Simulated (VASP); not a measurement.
# Input and output of a VASP PBE single-point calculation on InSb (strained zincblende)

INCAR

```
NSW = 0
NELM = 120
ENCUT = 520
LWAVE = .FALSE.
LCHARG = .TRUE.
SIGMA = 0.02
GGA = PE
LREAL = .FALSE.
IBRION = -1
PREC = Accurate
EDIFF = 1E-7
LASPH = .TRUE.
LELF = .TRUE.
ISIF = 2
NBANDS = 16
ISMEAR = -1
```

KPOINTS

```
KPOINTS created by Atomic Simulation Environment
0
Gamma
6 6 6
0 0 0
```

KPOINTS_OPT

```
special points
8
Reciprocal
0.0000000000 0.0000000000 0.0000000000 1
-0.5000000000 -0.5000000000 0.0000000000 1
-0.3750000000 -0.3750000000 0.2500000000 1
-0.3750000000 0.0000000000 0.3750000000 1
0.0000000000 0.0000000000 0.5000000000 1
-0.5000000000 -0.2500000000 0.2500000000 1
-0.0234370000 0.0000000000 0.0234380000 1
0.5000000000 0.5000000000 0.5000000000 1
```

POSCAR

```
In Sb
 1.0000000000000000
    -0.0874536802000000    3.1920593279000000    3.1920593279000000
     3.1920593279000000   -0.0874536802000000    3.1920593279000000
     3.1920593279000000    3.1920593279000000   -0.0874536802000000
 In  Sb
   1   1
Cartesian
 -0.0161570735477885 -0.0161570735477885 -0.0161570735477885
  1.5903233174477889  1.5903233174477889  1.5903233174477887
```

VASP ran with the recommended PBE PAW datasets (18 valence electrons in the cell).

Command

```
mpirun -np 1 vasp_std
```

OSZICAR

```
N       E                     dE             d eps       ncg     rms          rms(c)
DAV:   1     0.111990052420E+03    0.11199E+03   -0.79292E+03  1032   0.112E+03
DAV:   2     0.467389968774E+00   -0.11152E+03   -0.10770E+03  1136   0.283E+02
DAV:   3    -0.676882305165E+01   -0.72362E+01   -0.72087E+01  1352   0.731E+01
DAV:   4    -0.697226847471E+01   -0.20345E+00   -0.20341E+00  1240   0.139E+01
DAV:   5    -0.698335105689E+01   -0.11083E-01   -0.11082E-01  1576   0.271E+00    0.421E+00
DAV:   6    -0.688106976488E+01    0.10228E+00   -0.15620E-01  1432   0.605E+00    0.244E+00
DAV:   7    -0.686637630069E+01    0.14693E-01   -0.73507E-02  1400   0.250E+00    0.636E-01
DAV:   8    -0.686741556248E+01   -0.10393E-02   -0.81003E-03  1296   0.103E+00    0.272E-01
DAV:   9    -0.686807976440E+01   -0.66420E-03   -0.97130E-04  1208   0.267E-01    0.797E-02
DAV:  10    -0.686813570619E+01   -0.55942E-04   -0.54951E-05  1440   0.489E-02    0.400E-02
DAV:  11    -0.686817883469E+01   -0.43128E-04   -0.74748E-05  1128   0.558E-02    0.246E-02
DAV:  12    -0.686818019842E+01   -0.13637E-05   -0.14246E-06  1344   0.786E-03    0.644E-03
DAV:  13    -0.686818060969E+01   -0.41126E-06   -0.15008E-06  1192   0.796E-03    0.375E-03
DAV:  14    -0.686818041912E+01    0.19056E-06   -0.58141E-08  1152   0.148E-03    0.968E-04
DAV:  15    -0.686818045482E+01   -0.35697E-07   -0.17820E-08   816   0.117E-03
   1 F= -.68681805E+01 E0= -.68681786E+01  d E =-.379789E-05
       N       E                     dE             ncg
DAV:   1     0.136428804164E+04   -0.28501E+04      256
DAV:   2     0.501345669337E+03   -0.86294E+03      288
DAV:   3     0.444139170942E+03   -0.57206E+02      304
DAV:   4     0.442404511779E+03   -0.17347E+01      384
DAV:   5     0.442306295509E+03   -0.98216E-01      344
DAV:   6     0.442304922672E+03   -0.13728E-02      368
DAV:   7     0.442304851013E+03   -0.71659E-04      352
DAV:   8     0.442304850300E+03   -0.71280E-06      376
DAV:   9     0.442304850285E+03   -0.14855E-07      264
```

From OUTCAR

```
k-points           NKPTS =     32   k-points in BZ     NKDIM =     32   number of bands    NBANDS=     16

   NELECT =      18.0000    total number of electrons

   dimension x,y,z NGX =    36 NGY =   36 NGZ =   36
   dimension x,y,z NGXF=    72 NGYF=   72 NGZF=   72

  energy-cutoff  :      520.00
  volume of cell :       67.72
      direct lattice vectors                 reciprocal lattice vectors
    -0.087453680  3.192059328  3.192059328    -0.150344138  0.154579184  0.154579184
     3.192059328 -0.087453680  3.192059328     0.154579184 -0.150344138  0.154579184
     3.192059328  3.192059328 -0.087453680     0.154579184  0.154579184 -0.150344138

 k-points in reciprocal lattice and weights: KPOINTS created by Atomic Simulation Env
   0.00000000  0.00000000  0.00000000       0.005
   0.16666667  0.00000000  0.00000000       0.028
   0.33333333  0.00000000 -0.00000000       0.028
   0.50000000  0.00000000 -0.00000000       0.014
   0.16666667  0.16666667 -0.00000000       0.028
   0.33333333  0.16666667 -0.00000000       0.056
   0.50000000  0.16666667 -0.00000000       0.056
  -0.33333333  0.16666667  0.00000000       0.056
   ...

 E-fermi :   5.2111

 k-point     1 :       0.0000    0.0000    0.0000
  band No.  band energies     occupation
      1      -9.4666      2.00000
      2      -9.4653      2.00000
      3      -9.4653      2.00000
      4      -9.3803      2.00000
      5      -9.3803      2.00000
      6      -5.5850      2.00000
      7       4.9271      2.00000
      8       5.0623      1.99882
      9       5.0623      1.99882
     10       5.3631      0.00100
     11       8.0187      0.00000
     12       8.0187      0.00000
     13       8.3546      0.00000
     14      10.9133      0.00000
     15      13.4444      0.00000
     16      13.4444      0.00000

 k-point     2 :       0.1667    0.0000    0.0000
  band No.  band energies     occupation
      1      -9.4770      2.00000
      2      -9.4610      2.00000
      3      -9.4599      2.00000
      4      -9.3810      2.00000
      5      -9.3801      2.00000
      6      -5.3404      2.00000
      7       2.6244      2.00000
      8       4.7471      2.00000
      9       4.9684      1.99999
     10       6.1911      0.00000
     11       8.4892      0.00000
     12       8.6217      0.00000
     13       8.9503      0.00000
     14      11.9674      0.00000
     15      12.3930      0.00000
     16      12.6509      0.00000

 k-point     3 :       0.3333    0.0000   -0.0000
  band No.  band energies     occupation
      1      -9.4992      2.00000
      2      -9.4519      2.00000
      3      -9.4502      2.00000
      4      -9.3813      2.00000
      5      -9.3785      2.00000
      6      -4.7079      2.00000
      7       0.4799      2.00000
      8       4.2928      2.00000
      9       4.4805      2.00000
     10       5.9582      0.00000
     11       8.9712      0.00000
     12       9.0468      0.00000
     13      10.9404      0.00000
     14      11.9111      0.00000
     15      12.6546      0.00000
     16      13.2148      0.00000

 k-point     4 :       0.5000    0.0000   -0.0000
  band No.  band energies     occupation
      1      -9.5101      2.00000
      2      -9.4482      2.00000
      3      -9.4460      2.00000
      4      -9.3808      2.00000
      5      -9.3768      2.00000
      6      -4.2454      2.00000
      7      -0.5112      2.00000
      8       4.1129      2.00000
      9       4.2887      2.00000
     10       5.8053      0.00000
     11       8.9982      0.00000
     12       9.0483      0.00000
     13      11.3082      0.00000
     14      13.3094      0.00000
     15      13.9773      0.00000
     16      14.4428      0.00000

 k-point     5 :       0.1667    0.1667   -0.0000
  band No.  band energies     occupation
      1      -9.4880      2.00000
      2      -9.4555      2.00000
      3      -9.4539      2.00000
      4      -9.3844      2.00000
      5      -9.3779      2.00000
      6      -5.2493      2.00000
      7       2.6181      2.00000
      8       4.1777      2.00000
      9       4.4116      2.00000
     10       6.9801      0.00000
     11       7.5503      0.00000
     12       9.3378      0.00000
     13       9.4670      0.00000
     14      11.2524      0.00000
     15      12.5950      0.00000
     16      13.7168      0.00000

 k-point     6 :       0.3333    0.1667   -0.0000
  band No.  band energies     occupation
      1      -9.5073      2.00000
      2      -9.4458      2.00000
      3      -9.4448      2.00000
      4      -9.3871      2.00000
      5      -9.3761      2.00000
      6      -4.7261      2.00000
      7       0.9435      2.00000
      8       3.5364      2.00000
      9       3.9416      2.00000
     10       7.1595      0.00000
     11       7.9145      0.00000
     12       9.7807      0.00000
     13      10.0941      0.00000
     14      12.2648      0.00000
     15      13.4631      0.00000
     16      13.9526      0.00000

 k-point     7 :       0.5000    0.1667   -0.0000
  band No.  band energies     occupation
      1      -9.5176      2.00000
      2      -9.4424      2.00000
      3      -9.4400      2.00000
      4      -9.3852      2.00000
      5      -9.3764      2.00000
      6      -4.1244      2.00000
      7      -0.3672      2.00000
      8       2.9372      2.00000
      9       3.8547      2.00000
     10       7.0212      0.00000
     11       8.7393      0.00000
     12       9.9183      0.00000
     13      10.6281      0.00000
     14      12.9942      0.00000
     15      14.0049      0.00000
     16      14.6097      0.00000

 k-point     8 :      -0.3333    0.1667    0.0000
  band No.  band energies     occupation
      1      -9.5110      2.00000
      2      -9.4459      2.00000
      3      -9.4423      2.00000
      4      -9.3819      2.00000
      5      -9.3799      2.00000
      6      -4.3105      2.00000
      7      -0.0254      2.00000
      8       2.7770      2.00000
      9       4.2026      2.00000
     10       7.0859      0.00000
     11       9.0393      0.00000
     12       9.5357      0.00000
     13      10.9556      0.00000
     14      12.6214      0.00000
     15      12.9207      0.00000
     16      14.1220      0.00000

 k-point     9 :      -0.1667    0.1667    0.0000
  band No.  band energies     occupation
      1      -9.4924      2.00000
      2      -9.4553      2.00000
      3      -9.4501      2.00000
      4      -9.3823      2.00000
      5      -9.3798      2.00000
      6      -4.9641      2.00000
      7       1.4546      2.00000
      8       3.3769      2.00000
      9       4.7658      2.00000
     10       7.0733      0.00000
     11       8.8212      0.00000
     12       8.9523      0.00000
     13       9.7176      0.00000
     14      11.8743      0.00000
     15      12.8591      0.00000
     16      13.2715      0.00000

 k-point    10 :       0.3333    0.3333   -0.0000
  band No.  band energies     occupation
      1      -9.5283      2.00000
      2      -9.4341      2.00000
      3      -9.4309      2.00000
      4      -9.3944      2.00000
      5      -9.3731      2.00000
      6      -4.3470      2.00000
      7       0.4260      2.00000
      8       3.1381      2.00000
      9       3.3949      2.00000
     10       6.4116      0.00000
     11       7.3243      0.00000
     12      11.4655      0.00000
     13      11.6113      0.00000
     14      12.2369      0.00000
     15      14.5368      0.00000
     16      15.3723      0.00000

 k-point    11 :       0.5000    0.3333   -0.0000
  band No.  band energies     occupation
      1      -9.5366      2.00000
      2      -9.4291      2.00000
      3      -9.4269      2.00000
      4      -9.3949      2.00000
      5      -9.3731      2.00000
      6      -3.8097      2.00000
      7      -0.4557      2.00000
      8       2.3873      2.00000
      9       3.2590      2.00000
     10       6.8592      0.00000
     11       7.6121      0.00000
     12      11.2068      0.00000
     13      11.9301      0.00000
     14      13.7579      0.00000
     15      14.7811      0.00000
     16      15.5116      0.00000

 k-point    12 :      -0.3333    0.3333    0.0000
  band No.  band energies     occupation
      1      -9.5272      2.00000
      2      -9.4356      2.00000
      3      -9.4321      2.00000
      4      -9.3883      2.00000
      5      -9.3776      2.00000
      6      -3.7934      2.00000
      7      -0.4968      2.00000
      8       1.9115      2.00000
      9       3.5951      2.00000
     10       7.1173      0.00000
     11       9.5789      0.00000
     12      10.7187      0.00000
     13      11.3074      0.00000
     14      11.5537      0.00000
     15      13.1136      0.00000
     16      16.1391      0.00000

 ...

  Total        1.4177244      1.4177244      1.4177244      0.2931689      0.2931689      0.2931689
  in kB       33.5407761     33.5407761     33.5407761      6.9358417      6.9358417      6.9358417
  external PRESSURE =      33.5407761 kB  Pullay stress =       0.0000000 kB

 POSITION                                       TOTAL-FORCE (eV/Angst)
 -----------------------------------------------------------------------------------
      6.28051      6.28051      6.28051        -0.015787     -0.015787     -0.015787
      1.59032      1.59032      1.59032         0.015787      0.015787      0.015787
 -----------------------------------------------------------------------------------
    total drift:                               -0.000190     -0.000190     -0.000190

  FREE ENERGIE OF THE ION-ELECTRON SYSTEM (eV)
  ---------------------------------------------------
  free  energy   TOTEN  =        -6.8681804548 eV

  energy  without entropy=       -6.8681766569  energy(sigma->0) =       -6.86817856
```

The gap between bands v and c is 0.06 eV. The least direct gap is 0.22 eV. The pressure is 3.4 GPa. The largest force is 0.03 eV/Å.

Band v is the last that the valence electrons fill when counted band by band, and c is the next.

The run took about 48 s on one core of a shared host (Intel Xeon Platinum 8488C) and held 0.22 GiB at most.
